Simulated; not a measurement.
These are results of DFT PBE, scalar-relativistic, plane waves, PAW, not measurements. All cells share a 420 eV cutoff and Γ-centred k meshes spaced at most about 0.3 Å⁻¹ (about 0.25 or finer for metals, 2π included). Spin is collinear in cells that carry moments; the others ran without spin or lost their moments.

Temperature and zero-point effects are left out.

Task: Order these relaxed structures of Na4AgS3 by energy, lowest first, with the energy over the lowest of them.
A.
(parallel moments up to 0.3 μB)
```xyz
8
Lattice="2.2716 1.3115 9.8810 -2.2716 1.3115 9.8810 0.0000 -2.6230 9.8810" Properties=species:S:1:pos:R:3 pbc="T T T"
Na    0.0000    0.0000   26.6823
Na    0.0000    0.0000    2.9608
Na    0.0000    0.0000   20.7024
Na    0.0000    0.0000    8.9407
Ag    0.0000    0.0000   14.8215
S     0.0000    0.0000    0.0000
S     0.0000    0.0000   23.5404
S     0.0000    0.0000    6.1027
```

B.
(no moments)
```xyz
8
Lattice="5.2936 0.0000 0.0000 0.0000 5.2936 0.0000 0.0000 0.0000 6.6576" Properties=species:S:1:pos:R:3 pbc="T T T"
Na    2.6468    0.0000    1.5101
Na    0.0000    2.6468    5.1475
Na    2.6468    0.0000    5.1475
Na    0.0000    2.6468    1.5101
Ag    2.6468    2.6468    3.3288
S     0.0000    0.0000    2.2660
S     0.0000    0.0000    4.3916
S     2.6468    2.6468    0.0000
```

Result: A (0 meV/atom), B (139 meV/atom). Forms: A R-3m; B P4/mmm. Counting S atoms around Ag and Na (those within 1.25 times the shortest such distance or 1.15 times the sum of covalent radii; a plus sign parts nearer from farther groups; the shortest distance is added where it is long for a bond; a slash parts the counts of unlike sites): A has Na 4/5, Ag 6; B has Na 2+2, Ag 2+8 from 3.3 Å. B holds S–S pairs (shortest 2.13 Å); in A the shortest S–S distance is 3.50 Å. Both come from invented guesses.

In P4/mmm an odd number of electrons in the primitive cell allows no gap without spin; a larger cell or a magnetic state could open one. A magnetic state wasn't ruled out in cells without spin, among them P4/mmm. Another magnetic order may lie lower. Cells relaxed within their symmetry can be saddle points. Some structure types and database cells were kept out of the candidates from the start, so a known form may be missing.
